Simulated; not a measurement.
## Two states of NiCl2

```xyz
6
Lattice="5.6902 0.0000 0.0000 0.0000 5.6902 0.0000 0.0000 0.0000 3.7405" Properties=species:S:1:pos:R:3 pbc="T T T"
Ni    0.0000    0.0000    0.0000
Ni    2.8451    2.8451    1.8702
Cl    1.7298    1.7298    0.0000
Cl    3.9604    3.9604    0.0000
Cl    4.5749    1.1153    1.8702
Cl    1.1153    4.5749    1.8702
```

Single point with PBE, with U_eff = 3.53 eV on Ni d (all-electron-ortho-atomic projectors). Cutoff 420 eV, PAW datasets, 4×4×6 Γ-centred k mesh, fermi-dirac filling (width 0.0953 eV).

State A: Ni1 up, Ni2 down (collinear spin). State B: Ni1 up, Ni2 up (collinear spin).

Problem. Compare the two self-consistent states.

Solution. State A is lower by 21.3 meV an atom at zero smearing.

```tsv
state	free energy (meV/atom)	largest moment in a small sphere (μB)	net moment (μB/cell)	gap on mesh (eV)	pressure (GPa)	largest force (eV/Å)
A	0.0	1.59	0.00	1.74	-1.2	0.08
B	21.3	1.65	4.00	1.39	-0.7	0.08
```

Origin: a known structure type with other elements, at an estimated volume, so it need not be a known compound. Caveats: gaps of Fe, Co and Ni magnets come out low on these datasets.

Time and hardware: of two timed runs behind this (inputs of 6 atoms), the shorter needed 58 s of wall time and the longer 68 s, on one thread (processor not recorded). The program was a development build.
